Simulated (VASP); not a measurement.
# BP (I-4m2) in VASP: settings compared, part 2 of 2

VASP 6.6.1. The steps go on from the part before.

## 4. Single point, HSE06 (shear_xy strain +3.6%)

POSCAR

```
BP
1.0
    0.0406028505      2.2683156724      2.2683156724
    2.2683156724      0.0406028505      2.2683156724
    2.3089185229      2.3089185229      0.0000000000
B P
1 1
Direct
    0.0013805708      0.0013805708     -0.0013805708
    0.2486194292      0.2486194292      0.2513805708
```

INCAR.step1

```
  PREC = Accurate
  ENCUT = 520
  EDIFF = 1E-5
  ISMEAR = 0
  SIGMA = 0.01
  LREAL = F
  LASPH = T
  NELM = 100
  ALGO = Normal
  ISIF = 2
  LWAVE = T
  LCHARG = F
  NBANDS = 11
  GGA = PE
```

INCAR.step2

```
  PREC = Accurate
  ENCUT = 520
  EDIFF = 1E-7
  ISMEAR = 0
  SIGMA = 0.01
  LREAL = F
  LASPH = T
  NELM = 100
  ALGO = Normal
  ISIF = 2
  LWAVE = F
  LCHARG = F
  GGA = PE
  LHFCALC = T
  HFSCREEN = 0.2079
  PRECFOCK = Normal
  NBANDS = 11
  ISTART = 1
```

KPOINTS

```
Automatic mesh
0
Gamma
  6 6 6
```

Potentials or basis: VASP PAW PBE potentials, release 64 (B, P).

The run is started by

```bash
$ cat potpaw_PBE.64/B/POTCAR potpaw_PBE.64/P/POTCAR > POTCAR
$ cp INCAR.step1 INCAR
$ mpirun -np 1 vasp_std > vasp.out
$ cp INCAR.step2 INCAR
$ mpirun -np 1 vasp_std > vasp.out
```

OUTCAR:

```text
PREC = Accurate
   ENCUT = 520
   EDIFF = 1E-7
   ISMEAR = 0
   LREAL = F
   LASPH = T
   NELM = 100
   ISIF = 2
   GGA = PE
   LHFCALC = T
   HFSCREEN = 0.2079
   PRECFOCK = Normal
   ISTART = 1

 ion  position               nearest neighbor table
   1  0.001  0.001  0.999-   2 1.95   2 1.95   2 1.98   2 1.98
   2  0.249  0.249  0.251-   1 1.95   1 1.95   1 1.98   1 1.98

  LATTYP: Found a body centered orthorhombic cell.
 ALAT       =     3.1504616858
 B/A-ratio  =     1.0364524997
 C/A-ratio  =     1.4399893721

  Lattice vectors:

 A1 = (   2.2683156724,   0.0406028505,  -2.2683156724)
 A2 = (  -2.2683156724,  -0.0406028505,  -2.2683156724)
 A3 = (   0.0406028505,   2.2683156724,   2.2683156724)

Analysis of symmetry for initial positions (statically):
=====================================================================
 Subroutine PRICEL returns:
 Original cell was already a primitive cell.

 Routine SETGRP: Setting up the symmetry group for a
 body centered orthorhombic supercell.

 Subroutine GETGRP returns: Found  4 space group operations
 (whereof  4 operations were pure point group operations)
 out of a pool of  8 trial point group operations.

The static configuration has the point symmetry C_2v.

Analysis of symmetry for dynamics (positions and initial velocities):
=====================================================================
 Subroutine PRICEL returns:
 Original cell was already a primitive cell.

 Routine SETGRP: Setting up the symmetry group for a
 body centered orthorhombic supercell.

 Subroutine GETGRP returns: Found  4 space group operations
 (whereof  4 operations were pure point group operations)
 out of a pool of  8 trial point group operations.

The dynamic configuration has the point symmetry C_2v.

 Subroutine INISYM returns: Found  4 space group operations
 (whereof  4 operations are pure point group operations),
 and found     1 'primitive' translations

----------------------------------------------------------------------------------------

                                     Primitive cell

  volume of cell :      23.3347

  direct lattice vectors                    reciprocal lattice vectors
     0.040602851  2.268315672  2.268315672    -0.224445447  0.224445447  0.220427873
     2.268315672  0.040602851  2.268315672     0.224445447 -0.224445447  0.220427873
     2.308918523  2.308918523  0.000000000     0.216551600  0.216551600 -0.220427873

  length of vectors
     3.208139737  3.208139737  3.265303889     0.386445293  0.386445293  0.377329615

  position of ions in fractional coordinates (direct lattice)
     0.001380571  0.001380571  0.998619429
     0.248619429  0.248619429  0.251380571

  ion indices of the primitive-cell ions
   primitive index   ion index
                 1           1
                 2           2

----------------------------------------------------------------------------------------

 KPOINTS: Automatic mesh

Automatic generation of k-mesh.
 Grid dimensions read from file:
 generate k-points for:    6    6    6

[... 49 lines left out ...]
   dimension x,y,z NGXF=    48 NGYF=   48 NGZF=   48
   ions per type =               1   1
   NGX,Y,Z   is equivalent  to a cutoff of  12.44, 12.44, 12.22 a.u.
   NGXF,Y,Z  is equivalent  to a cutoff of  24.87, 24.87, 24.44 a.u.
 SYSTEM =  unknown system
   PREC   = accura    normal or accurate (medium, high low for compatibility)
   ISTART =      1    job   : 0-new  1-cont  2-samecut
   ICHARG =      0    charge: 1-file 2-atom 10-const
   ISPIN  =      1    spin polarized calculation?
   LNONCOLLINEAR =      F non collinear calculations
   LSORBIT =      F    spin-orbit coupling
   LASPH  =      T    aspherical Exc in radial PAW
   ENCUT  =  520.0 eV  38.22 Ry    6.18 a.u.   5.97  5.97  6.07*2*pi/ulx,y,z
   NELM   =    100;   NELMIN=  2; NELMDL=  0     # of ELM steps
   EDIFF  = 0.1E-06   stopping-criterion for ELM
   LREAL  =      F    real-space projection
   EDIFFG = 0.1E-05   stopping-criterion for IOM
   NSW    =      0    number of steps for IOM
   IBRION =     -1    ionic relax: 0-MD 1-quasi-New 2-CG
   NFREE  =      0    steps in history (QN), initial steepest desc. (CG)
   ISIF   =      2    stress and relaxation
   ISYM   =      3    0-nonsym 1-usesym 2-fastsym
   POTIM  = 0.5000    time-step for ionic-motion
   TEBEG  =    0.0;   TEEND  =   0.0 temperature during run
   PSTRESS=    0.0 pullay stress
   NELECT =       8.0000    total number of electrons
   NUPDOWN=      -1.0000    fix difference up-down
   EMIN   =  10.00;   EMAX   =-10.00  energy-range for DOS
   EFERMI =   0.00;   METHOD = LEGACY
   ISMEAR =     0;   SIGMA  =   0.01  broadening in eV -4-tet -1-fermi 0-gaus
   EFERMI_NEDOS =   21; number of points for ismear=-14 and -15
   IALGO  =     38    algorithm
   IMIX   =      1    mixing-type and parameters
     AMIX     =   0.40;   BMIX     =  1.00
     AMIX_MAG =   1.60;   BMIX_MAG =  1.00
  volume/ion in A,a.u.               =      11.67        78.73
  Fermi-wavevector in a.u.,A,eV,Ry     =   1.145788  2.165226 17.862149  1.312831
  Thomas-Fermi vector in A             =   2.282475
   LORBIT       =      0    0 simple, 1 ext, 2 COOP (PROOUT), +10 PAW based schemes
   GGA     = PE    functional components
   LHFCALC =     T    Hartree Fock is set to
   PRECFOCK=normal    Normal, Fast or Accurate (Low or Medium for compatibility)
   ENCUT4O =  -1.0   cutoff for four orbital integrals eV
   NKREDX  =     1    reduce k-point grid by
   NKREDY  =     1    reduce k-point grid by
   NKREDZ  =     1    reduce k-point grid by
   AEXX    =    0.2500 exact exchange contribution
   HFSCREEN=    0.2079 screening length (either q_TF or 0.3 A-1)
   HFSCREENC=   0.2079 screening length for correlation (either q_TF or 0.3 A-1)
   ENCUTFOCK=  -1.0 apply spherical cutoff to Coloumb kernel
   IVDW    =     0    specifies the selected vdW correction
   LEPSILON=     F    determine dielectric tensor
   LRPA    =     F    only Hartree local field effects (RPA)
 non-spin polarized calculation
 Gauss-broadening in eV      SIGMA  =   0.01
  energy-cutoff  :      520.00
  volume of cell :       23.33
 maximum number of plane-waves:       642
  NGX = 18; NGY = 18; NGZ = 20

 number of electron       8.0000000 magnetization

 Free energy of the ion-electron system (eV)
  ---------------------------------------------------
  ext. energy  EPLUGINS =         0.00000000
  ---------------------------------------------------
  free energy    TOTEN  =       -14.80599490 eV

  energy without entropy =      -14.80599490  energy(sigma->0) =      -14.80599490

 E-fermi :   7.2433     XC(G=0):  -9.0114

 val. band max:        7.1772857059   @ k =   0.0000   0.0000   0.0000
 cond. band min:       8.8320569651   @ k =   0.5000   0.5000   0.0000
 fundamental gap:      1.6547712592
 Fermi energy:         7.2433038076

 k-point     1 :       0.0000    0.0000    0.0000
  band No.  band energies     occupation
      1     -10.0839      2.00000
      2       6.8826      2.00000
      3       7.0052      2.00000
      4       7.1773      2.00000
      5      11.0418      0.00000
      6      11.3023      0.00000
      7      11.6920      0.00000
      8      15.7923      0.00000
      9      19.6531      0.00000
     10      20.4710      0.00000
     11      20.4981      0.00000
[... 309 lines left out ...]
 k-point    24 :       0.5000    0.5000    0.1667
  band No.  band energies     occupation
      1      -5.5832      2.00000
      2      -1.4505      2.00000
      3       1.2610      2.00000
      4       3.2662      2.00000
      5      10.0319      0.00000
      6      11.6551      0.00000
      7      18.4919      0.00000
      8      18.8588      0.00000
      9      22.5158      0.00000
     10      23.8111      0.00000
     11      26.4925      0.00000

 [... further k-points ...]

------------------------ aborting loop because EDIFF is reached ----------------------------------------

  FORCE on cell =-STRESS in cart. coord.  units (eV):
  Direction    XX          YY          ZZ          XY          YZ          ZX
  --------------------------------------------------------------------------------------
  -------------------------------------------------------------------------------------
  Total       -0.2379826     -0.2379826     -0.2764934     -1.0260340      0.0000000     -0.0000000
  in kB      -16.3400895    -16.3400895    -18.9842792    -70.4483846      0.0000000     -0.0000000
  external PRESSURE =     -17.2214861 kB  Pullay stress =       0.0000000 kB

 VOLUME and BASIS-vectors are now :
 -----------------------------------------------------------------------------
  energy-cutoff  :      520.00
  volume of cell :       23.33
      direct lattice vectors                 reciprocal lattice vectors
     0.040602851  2.268315672  2.268315672    -0.224445447  0.224445447  0.220427873
     2.268315672  0.040602851  2.268315672     0.224445447 -0.224445447  0.220427873
     2.308918523  2.308918523  0.000000000     0.216551600  0.216551600 -0.220427873

 POSITION                                       TOTAL-FORCE (eV/Angst)
 -----------------------------------------------------------------------------------
      2.30892      2.30892      0.00626         0.000000      0.000000      0.006190
      1.15446      1.15446      1.12789        -0.000000     -0.000000     -0.006190
 -----------------------------------------------------------------------------------
    total drift:                                0.000000     -0.000000     -0.000028

  FREE ENERGIE OF THE ION-ELECTRON SYSTEM (eV)
  ---------------------------------------------------
  free  energy   TOTEN  =       -14.8059949008 eV

  energy  without entropy=      -14.8059949008  energy(sigma->0) =      -14.80599490
```

Run time: 9.7 min. Hardware: 1 thread of Intel Xeon 6975P-C (Granite Rapids), shared host; peak memory 0.24 GiB.

Results:

```
Free energy            : -14.8060 eV
Pressure               : -1.7 GPa
Largest force          : 0.006 eV/Å
Band gap on the k mesh : 1.65 eV, indirect (least direct gap 3.86 eV)
```

Forces on the atoms (eV/Å):
```
B    0.000  0.000  0.006
P    0.000  0.000 -0.006
```

Caveat: the PAW data sets were made with another functional, which shifts forces and pressure a little. A k mesh can miss the band edges.

## 5. The runs side by side

| level | cell | k mesh | smearing | exchange at q = 0 | grid for exact exchange (PRECFOCK) | screening parameter | gap on the mesh (eV) | pressure (GPa) |
| --- | --- | --- | --- | --- | --- | --- | --- | --- |
| PBE | uniaxial_z strain -1.9% | 10 × 10 × 10 | fermi-dirac 0.02 eV | - | - | - | 0.92 | 4.3 |
| r2SCAN | shear_xy strain +3.6% | 10 × 10 × 10 | gaussian 0.01 eV | - | - | - | 1.13 | -0.3 |
| HSE06 | shear_xy strain +3.6% | 6 × 6 × 6 | gaussian 0.01 eV | truncated | Normal | 0.2079 1/A | 1.65 | -1.7 |

Alike in all rows: task single point; potentials or basis VASP PAW PBE potentials, release 64 (B, P); no spin polarisation; cutoff (eV) 520.

Caveats: the PAW data sets were made with another functional, which shifts forces and pressure a little (some runs).

Total energies depend on the potentials used, so only differences within one code and one set of settings carry meaning.
